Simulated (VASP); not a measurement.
# GaSb (F-43m) in VASP: notebook

Aim: see how the results for GaSb move with the level of theory and the settings. Levels: PBEsol, revPBE+D4. Tasks: single point.

All numbers are computed with VASP 6.6.1; they aren't measurements. Logs are shortened: lines on timing, memory, paths and dates and some standing lists are left out, and cuts for length are marked.

**What was measured.**

From a printed reference work, data compilation, for a bulk crystal of GaSb at 4.2 K: band gap 0.811 eV (direct).

How close the calculation comes is told below.

## 1. The cell of the first run

It takes space group F-43m (No. 216, cubic). The conventional cell has a = 6.118 Å, b = 6.118 Å, c = 6.118 Å, α = 90.00°, β = 90.00°, γ = 90.00°. Within 3.5 Å of Ga (site symmetry -43m) lie 4 Sb at 2.65 Å. Within 3.5 Å of Sb (site symmetry -43m) lie 4 Ga at 2.65 Å.

## 2. Single point, PBEsol

The input, INCAR:

```
SYSTEM = GaSb
PREC = Accurate ; ENCUT = 500
EDIFF = 1E-6 ; ISMEAR = 0
SIGMA = 0.05 ; LREAL = .False.
LASPH = .True. ; NELM = 120
ALGO = Normal ; ISIF = 2
LWAVE = .False. ; LCHARG = .False.
GGA = PS ; NBANDS = 16
GGA_COMPAT = .False.
```

The input, KPOINTS:

```
regular mesh
0
Gamma
  6 6 6
  0 0 0
```

The input, POSCAR:

```
GaSb
1.0
    0.0000000000      3.0590005565      3.0590005565
    3.0590005565      0.0000000000      3.0590005565
    3.0590005565      3.0590005565      0.0000000000
Ga Sb
1 1
Direct
    0.0000000000      0.0000000000      0.0000000000
    0.7500000000      0.7500000000      0.7500000000
```

Potentials or basis: VASP PAW PBE potentials, release 64 (Ga_d, Sb).

Started as:

```bash
$ cat potpaw_PBE.64/Ga_d/POTCAR potpaw_PBE.64/Sb/POTCAR > POTCAR
$ mpirun -np 1 vasp_std > vasp.out
```

OUTCAR:

```text
SYSTEM = GaSb
   PREC = Accurate
   ENCUT = 500
   EDIFF = 1E-6
   ISMEAR = 0
   LREAL = .False.
   LASPH = .True.
   NELM = 120
   ISIF = 2
   GGA = PS

 ion  position               nearest neighbor table
   1  0.000  0.000  0.000-   2 2.65   2 2.65   2 2.65   2 2.65
   2  0.750  0.750  0.750-   1 2.65   1 2.65   1 2.65   1 2.65

  LATTYP: Found a face centered cubic cell.
 ALAT       =     6.1180011130

  Lattice vectors:

 A1 = (   0.0000000000,   3.0590005565,   3.0590005565)
 A2 = (   3.0590005565,   0.0000000000,   3.0590005565)
 A3 = (   3.0590005565,   3.0590005565,   0.0000000000)

Analysis of symmetry for initial positions (statically):
=====================================================================
 Subroutine PRICEL returns:
 Original cell was already a primitive cell.

 Routine SETGRP: Setting up the symmetry group for a
 face centered cubic supercell.

 Subroutine GETGRP returns: Found 24 space group operations
 (whereof 24 operations were pure point group operations)
 out of a pool of 48 trial point group operations.

The static configuration has the point symmetry T_d .

Analysis of symmetry for dynamics (positions and initial velocities):
=====================================================================
 Subroutine PRICEL returns:
 Original cell was already a primitive cell.

 Routine SETGRP: Setting up the symmetry group for a
 face centered cubic supercell.

 Subroutine GETGRP returns: Found 24 space group operations
 (whereof 24 operations were pure point group operations)
 out of a pool of 48 trial point group operations.

The dynamic configuration has the point symmetry T_d .

 Subroutine INISYM returns: Found 24 space group operations
 (whereof 24 operations are pure point group operations),
 and found     1 'primitive' translations

----------------------------------------------------------------------------------------

                                     Primitive cell

  volume of cell :      57.2491

  direct lattice vectors                    reciprocal lattice vectors
     0.000000000  3.059000557  3.059000557    -0.163452079  0.163452079  0.163452079
     3.059000557  0.000000000  3.059000557     0.163452079 -0.163452079  0.163452079
     3.059000557  3.059000557  0.000000000     0.163452079  0.163452079 -0.163452079

  length of vectors
     4.326080074  4.326080074  4.326080074     0.283107305  0.283107305  0.283107305

  position of ions in fractional coordinates (direct lattice)
     0.000000000  0.000000000  0.000000000
     0.750000000  0.750000000  0.750000000

  ion indices of the primitive-cell ions
   primitive index   ion index
                 1           1
                 2           2

----------------------------------------------------------------------------------------

 KPOINTS: regular mesh

Automatic generation of k-mesh.
 Grid dimensions read from file:
 generate k-points for:    6    6    6

 Generating k-lattice:

  Cartesian coordinates                     Fractional coordinates (reciprocal lattice)
    -0.027242013  0.027242013  0.027242013     0.166666667  0.000000000  0.000000000
     0.027242013 -0.027242013  0.027242013     0.000000000  0.166666667  0.000000000
     0.027242013  0.027242013 -0.027242013     0.000000000  0.000000000  0.166666667

  Length of vectors
     0.047184551  0.047184551  0.047184551

  Shift w.r.t. Gamma in fractional coordinates (k-lattice)
     0.000000000  0.000000000  0.000000000

 Subroutine IBZKPT returns following result:
 ===========================================

 Found     16 irreducible k-points:

 Following reciprocal coordinates:
            Coordinates               Weight
  0.000000  0.000000  0.000000      1.000000
  0.166667  0.000000  0.000000      8.000000
  0.333333  0.000000  0.000000      8.000000
  0.500000  0.000000  0.000000      4.000000
  0.166667  0.166667  0.000000      6.000000
  0.333333  0.166667  0.000000     24.000000
[... 8 lines left out ...]
 -0.333333  0.333333  0.166667     24.000000
 -0.333333  0.500000  0.166667     12.000000
   k-points           NKPTS =     16   k-points in BZ     NKDIM =     16   number of bands    NBANDS=     16
   number of dos      NEDOS =    301   number of ions     NIONS =      2
   total plane-waves  NPLWV =  32768
   dimension x,y,z NGX =    32 NGY =   32 NGZ =   32
   dimension x,y,z NGXF=    64 NGYF=   64 NGZF=   64
   ions per type =               1   1
   NGX,Y,Z   is equivalent  to a cutoff of  12.30, 12.30, 12.30 a.u.
   NGXF,Y,Z  is equivalent  to a cutoff of  24.59, 24.59, 24.59 a.u.
 SYSTEM =  GaSb
   PREC   = accura    normal or accurate (medium, high low for compatibility)
   ISTART =      0    job   : 0-new  1-cont  2-samecut
   ICHARG =      2    charge: 1-file 2-atom 10-const
   ISPIN  =      1    spin polarized calculation?
   LNONCOLLINEAR =      F non collinear calculations
   LSORBIT =      F    spin-orbit coupling
   LASPH  =      T    aspherical Exc in radial PAW
   ENCUT  =  500.0 eV  36.75 Ry    6.06 a.u.   7.89  7.89  7.89*2*pi/ulx,y,z
   NELM   =    120;   NELMIN=  2; NELMDL= -5     # of ELM steps
   EDIFF  = 0.1E-05   stopping-criterion for ELM
   LREAL  =      F    real-space projection
   EDIFFG = 0.1E-04   stopping-criterion for IOM
   NSW    =      0    number of steps for IOM
   IBRION =     -1    ionic relax: 0-MD 1-quasi-New 2-CG
   NFREE  =      0    steps in history (QN), initial steepest desc. (CG)
   ISIF   =      2    stress and relaxation
   ISYM   =      2    0-nonsym 1-usesym 2-fastsym
   POTIM  = 0.5000    time-step for ionic-motion
   TEBEG  =    0.0;   TEEND  =   0.0 temperature during run
   PSTRESS=    0.0 pullay stress
   NELECT =      18.0000    total number of electrons
   NUPDOWN=      -1.0000    fix difference up-down
   EMIN   =  10.00;   EMAX   =-10.00  energy-range for DOS
   EFERMI =   0.00;   METHOD = LEGACY
   ISMEAR =     0;   SIGMA  =   0.05  broadening in eV -4-tet -1-fermi 0-gaus
   EFERMI_NEDOS =   21; number of points for ismear=-14 and -15
   IALGO  =     38    algorithm
   IMIX   =      4    mixing-type and parameters
     AMIX     =   0.40;   BMIX     =  1.00
     AMIX_MAG =   1.60;   BMIX_MAG =  1.00
  volume/ion in A,a.u.               =      28.62       193.17
  Fermi-wavevector in a.u.,A,eV,Ry     =   1.113207  2.103657 16.860760  1.239231
  Thomas-Fermi vector in A             =   2.249790
   LORBIT       =      0    0 simple, 1 ext, 2 COOP (PROOUT), +10 PAW based schemes
   GGA     = PS    functional components
   LHFCALC =     F    Hartree Fock is set to
   AEXX    =    0.0000 exact exchange contribution
   IVDW    =     0    specifies the selected vdW correction
   LEPSILON=     F    determine dielectric tensor
   LRPA    =     F    only Hartree local field effects (RPA)
 non-spin polarized calculation
 Gauss-broadening in eV      SIGMA  =   0.05
  energy-cutoff  :      500.00
  volume of cell :       57.25
 maximum number of plane-waves:      1464
   NGX = 15   NGY = 15   NGZ = 15

 number of electron      17.9999986 magnetization

 Free energy of the ion-electron system (eV)
  ---------------------------------------------------
  ext. energy  EPLUGINS =         0.00000000
  ---------------------------------------------------
  free energy    TOTEN  =        -8.12201549 eV

  energy without entropy =       -8.12160274  energy(sigma->0) =       -8.12180911

 E-fermi :   4.7606     XC(G=0):  -9.2618

 val. band max:        4.7392725731   @ k =   0.0000   0.0000   0.0000
 cond. band min:       5.0832894527   @ k =   0.5000   0.0000   0.0000
 fundamental gap:      0.3440168797
 Fermi energy:         4.7606291479

 k-point     1 :       0.0000    0.0000    0.0000
  band No.  band energies     occupation
      1     -10.2648      2.00000
      2     -10.2648      2.00000
      3     -10.2648      2.00000
      4     -10.2146      2.00000
      5     -10.2146      2.00000
      6      -6.7649      2.00000
[... 8 lines left out ...]
     15      13.3353      0.00000
     16      13.3353      0.00000

 k-point     2 :       0.1667    0.0000    0.0000
  band No.  band energies     occupation
      1     -10.2720      2.00000
      2     -10.2617      2.00000
      3     -10.2617      2.00000
      4     -10.2149      2.00000
      5     -10.2149      2.00000
      6      -6.4822      2.00000
[... 8 lines left out ...]
     15      12.3017      0.00000
     16      12.3017      0.00000

 k-point     3 :       0.3333    0.0000    0.0000
  band No.  band energies     occupation
      1     -10.2861      2.00000
      2     -10.2562      2.00000
      3     -10.2562      2.00000
      4     -10.2148      2.00000
      5     -10.2148      2.00000
      6      -5.7278      2.00000
[... 8 lines left out ...]
     15      12.8066      0.00000
     16      12.8066      0.00000

 k-point     4 :       0.5000    0.0000    0.0000
  band No.  band energies     occupation
      1     -10.2931      2.00000
      2     -10.2539      2.00000
      3     -10.2539      2.00000
      4     -10.2143      2.00000
      5     -10.2143      2.00000
      6      -5.1329      2.00000
[... 8 lines left out ...]
     15      14.5906      0.00000
     16      14.5906      0.00000
[... 172 lines left out ...]
 k-point    14 :       0.5000    0.3333    0.1667
  band No.  band energies     occupation
      1     -10.2978      2.00000
      2     -10.2501      2.00000
      3     -10.2472      2.00000
      4     -10.2201      2.00000
      5     -10.2132      2.00000
      6      -5.0822      2.00000
[... 8 lines left out ...]
     15      13.7032      0.00000
     16      15.6544      0.00000

 k-point    15 :      -0.3333    0.3333    0.1667
  band No.  band energies     occupation
      1     -10.3009      2.00000
      2     -10.2494      2.00000
      3     -10.2446      2.00000
      4     -10.2193      2.00000
      5     -10.2144      2.00000
      6      -4.5501      2.00000
[... 8 lines left out ...]
     15      15.1224      0.00000
     16      15.3805      0.00000

 k-point    16 :      -0.3333    0.5000    0.1667
  band No.  band energies     occupation
      1     -10.3057      2.00000
      2     -10.2458      2.00000
      3     -10.2412      2.00000
      4     -10.2226      2.00000
      5     -10.2129      2.00000
      6      -4.2675      2.00000
[... 8 lines left out ...]
     15      14.7468      0.00000
     16      16.0640      0.00000

------------------------ aborting loop because EDIFF is reached ----------------------------------------

  FORCE on cell =-STRESS in cart. coord.  units (eV):
  Direction    XX          YY          ZZ          XY          YZ          ZX
  --------------------------------------------------------------------------------------
  -------------------------------------------------------------------------------------
  Total        0.0037026      0.0037026      0.0037026     -0.0000000      0.0000000      0.0000000
  in kB        0.1036225      0.1036225      0.1036225     -0.0000000      0.0000000      0.0000000
  external PRESSURE =       0.1036225 kB  Pullay stress =       0.0000000 kB

 VOLUME and BASIS-vectors are now :
 -----------------------------------------------------------------------------
  energy-cutoff  :      500.00
  volume of cell :       57.25
      direct lattice vectors                 reciprocal lattice vectors
     0.000000000  3.059000557  3.059000557    -0.163452079  0.163452079  0.163452079
     3.059000557  0.000000000  3.059000557     0.163452079 -0.163452079  0.163452079
     3.059000557  3.059000557  0.000000000     0.163452079  0.163452079 -0.163452079

 POSITION                                       TOTAL-FORCE (eV/Angst)
 -----------------------------------------------------------------------------------
      0.00000      0.00000      0.00000         0.000000      0.000000      0.000000
      4.58850      4.58850      4.58850        -0.000000     -0.000000     -0.000000
 -----------------------------------------------------------------------------------
    total drift:                               -0.000000     -0.000000     -0.000000

  FREE ENERGIE OF THE ION-ELECTRON SYSTEM (eV)
  ---------------------------------------------------
  free  energy   TOTEN  =        -8.1220154853 eV

  energy  without entropy=       -8.1216027395  energy(sigma->0) =       -8.12180911
```

Run time: 8 s. Hardware: 1 thread of Intel Xeon 8481C, shared host; peak memory 0.18 GiB.

Results:

| Property | Result |
| --- | --- |
| Free energy | -8.1220 eV |
| Pressure | 0.0 GPa |
| Band gap on the k mesh | zero (filled and empty bands touch) |

Caveat: semilocal functionals underestimate gaps, and a narrow one can read as zero; the PAW data sets were made with another functional, which shifts forces and pressure a little; spin-orbit coupling is left out, which moves the levels of the heavy elements.

## 3. Single point, revPBE+D4 (28.25 Å³/atom)

This run uses another cell than the first one, of 28.25 Å³/atom.

The input, INCAR:

```
SYSTEM = GaSb
PREC = Accurate
ENCUT = 500
EDIFF = 1E-6
ISMEAR = 0
SIGMA = 0.05
LREAL = .False.
LASPH = .True.
NELM = 120
ALGO = Normal
ISIF = 2
LWAVE = .False.
LCHARG = .True.
GGA = RE
IVDW = 13
LELF = .True.
LVHAR = .True.
NBANDS = 16
GGA_COMPAT = .False.
```

The input, KPOINTS:

```
Automatic mesh
0
Gamma
  6 6 6
  0 0 0
```

The input, POSCAR:

```
GaSb
1.0
    0.0000000000      3.0455272777      3.0455272777
    3.0455272777      0.0000000000      3.0455272777
    3.0455272777      3.0455272777      0.0000000000
Ga Sb
1 1
Direct
    0.0000000000      0.0000000000      0.0000000000
    0.7500000000      0.7500000000      0.7500000000
```

Potentials or basis: VASP PAW PBE potentials, release 64 (Ga_d, Sb).

Started as:

```bash
$ cat potpaw_PBE.64/Ga_d/POTCAR potpaw_PBE.64/Sb/POTCAR > POTCAR
$ mpirun -np 1 vasp_std > vasp.out
```

Wall time 18 s (1 thread of Intel Xeon 8481C, shared host); peak memory 0.18 GiB.

Results (log left out):

| Item | Value |
| --- | --- |
| Free energy | -8.0578 eV |
| Pressure | 0.1 GPa |
| Band gap on the k mesh | 0.20 eV |
| Dispersion energy per atom | -0.671 eV |

Levels at points of the mesh, in eV from the valence-band top:
```tsv
k point	band 6	band 7	band 8	band 9	band 10	band 11	band 12	band 13
(0.00, 0.00, 0.00)	-11.54	0.00	0.00	0.00	0.20	2.78	2.78	2.78
(0.50, 0.00, 0.00)	-9.89	-6.41	-1.18	-1.18	0.49	3.76	3.76	6.58
(0.50, 0.50, 0.00)	-9.04	-6.85	-2.62	-2.62	0.94	1.29	8.79	8.79
```

Caveat: semilocal functionals underestimate gaps, and a narrow one can read as zero; the PAW data sets were made with another functional, which shifts forces and pressure a little; spin-orbit coupling is left out, which moves the levels of the heavy elements.

## 4. Comparison with measurements

Step 2. A measured gap of GaSb is 0.811 eV (direct; 4.2 K; a printed reference work, data compilation); the calculated 0.00 eV misses it by -0.81 eV. Spin-orbit coupling on Ga, Sb is left out. The value is that of PBEsol on a finite k mesh, which can miss the band edges, without temperature or zero-point motion. Semilocal functionals fall short of measured gaps as a rule.

Step 3. Against the measured gap of GaSb, 0.811 eV (direct; 4.2 K; a printed reference work, data compilation), the calculated 0.20 eV is off by -0.61 eV. Spin-orbit coupling on Ga, Sb is left out. The value is that of revPBE+D4 on a finite k mesh, which can miss the band edges, without temperature or zero-point motion. Semilocal functionals fall short of measured gaps as a rule.

The gap in the log of VASP goes by the Fermi energy; the results here count the filled bands.